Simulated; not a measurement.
## Structure search for LuIn₂SiAu₂

Theory: DFT PBE, scalar-relativistic, plane waves, PAW. Settings: cutoff 420 eV, Γ-centred meshes spaced at most about 0.3 Å⁻¹, and about 0.25 Å⁻¹ or finer for metals (2π included), Gaussian smearing. No spin polarisation.

The zero of energy is the elements' standard structures at the same level; no fitted shifts are applied.

All energies are static (0 K, no zero-point motion). Only the structures computed here compete, so a lower one can exist. Spin–orbit coupling, which can matter for Au, is left out.

Invented guesses were relaxed alike, and ends that match in structure were merged. ΔE counts from the first row. Coordination counts Au, In or Lu atoms around Si (for each partner element, those within 1.25 times its shortest distance or 1.15 times the sum of covalent radii, where it is the nearest in units of that sum or under 1.3; a plus sign parts groups by distance over the sum of covalent radii; the shortest distance is added where it exceeds 1.18 times the sum of covalent radii). The ends were matched against large subsets of the Crystallography Open Database and the Materials Project, so a missing match doesn't prove that a structure is unreported.

```
#                                  reached from  type and space group  atoms  Å³/atom     coordination  ΔE (meV/atom)  gap on mesh (eV)  in databases
1                       Nd2FeSi2Ru type (P-4m2)       P-4m2 (No. 115)      6     21.6           Si 4+4              0              0.00      no match
2           a cell proposed by chemical analogy       P-4m2 (No. 115)      6     23.3             Si 8             31              0.00      no match
3  Lu/In/Si/vacancy ordered on a cell of Cu5Ge2         R3m (No. 160)      6     25.1             Si 7             65              0.00      no match
4                        LiCeCu2P2 type (P-3m1)       P-3m1 (No. 164)      6     20.8           Si 2+6             98              0.00      no match
5                                   random cell        R-3m (No. 166)      6     22.1           Si 2+6            113              0.00      no match
6           a cell proposed by chemical analogy      P4/mmm (No. 123)      6     21.5  Si 8 from 3.0 Å            136              0.00      no match
```

The lowest: Space group P-4m2 (No. 115), tetragonal, a = 4.138 Å, c = 7.556 Å. Lu is surrounded by 4 Au at 2.91 Å, 4 Si at 2.93 Å and 4 In at 3.40 Å; In has 1 Au at 2.81 Å, 4 Au at 3.00 Å, 2 Lu at 3.40 Å, 2 Si at 3.40 Å and 4 In at 3.64 Å; Si has 4 Au at 2.91 Å, 4 Lu at 2.93 Å and 4 In at 3.40 Å; around Au lie 1 In at 2.81 Å, 2 Lu at 2.91 Å, 2 Si at 2.91 Å and 4 In at 3.00 Å. Its energy over the elements is −0.36 eV/atom. Whether it is stable depends on the other phases of the system, which aren't compared here. An observed structure of this formula, if there is one, may be missing.

```
CELL_PARAMETERS angstrom
4.13823 0.00000 0.00000
0.00000 4.13823 0.00000
0.00000 0.00000 7.55599
ATOMIC_POSITIONS crystal
Lu 0.50000 0.50000 0.00000
In 0.50000 0.00000 0.35705
In 0.00000 0.50000 0.64295
Si 0.00000 0.00000 0.00000
Au 0.50000 0.00000 0.72956
Au 0.00000 0.50000 0.27044
```

The second: Space group P-4m2 (No. 115), tetragonal, a = 4.514 Å, c = 6.866 Å. Lu is surrounded by 4 Au at 2.78 Å, 4 Si at 3.19 Å and 2 In at 3.43 Å; around In on its first site lie 4 Au at 2.90 Å, 4 In at 3.19 Å and 2 Si at 3.43 Å; around Si lie 4 Au at 2.78 Å, 4 Lu at 3.19 Å and 2 In at 3.43 Å; around Au lie 2 Lu at 2.78 Å, 2 Si at 2.78 Å and 4 In at 2.90 Å; 1 more site not described. Counting Au, In or Lu atoms around Si, the first has Si 4+4 and the second has Si 8. Cells relaxed within their symmetry can be saddle points.

```cif
data_structure
_symmetry_space_group_name_H-M 'P 1'
_symmetry_Int_Tables_number 1
_cell_length_a 4.5142
_cell_length_b 4.5142
_cell_length_c 6.8658
_cell_angle_alpha 90.000
_cell_angle_beta 90.000
_cell_angle_gamma 90.000
_cell_volume 139.91
loop_
_atom_site_label
_atom_site_type_symbol
_atom_site_fract_x
_atom_site_fract_y
_atom_site_fract_z
_atom_site_occupancy
Lu1 Lu 0.00000 0.00000 0.00000 1
In1 In 0.50000 0.50000 0.50000 1
In2 In 0.00000 0.00000 0.50000 1
Si1 Si 0.50000 0.50000 0.00000 1
Au1 Au 0.50000 0.00000 0.76455 1
Au2 Au 0.00000 0.50000 0.23545 1
```

Some types were kept out of the candidates beforehand, so the set may lack a known form.
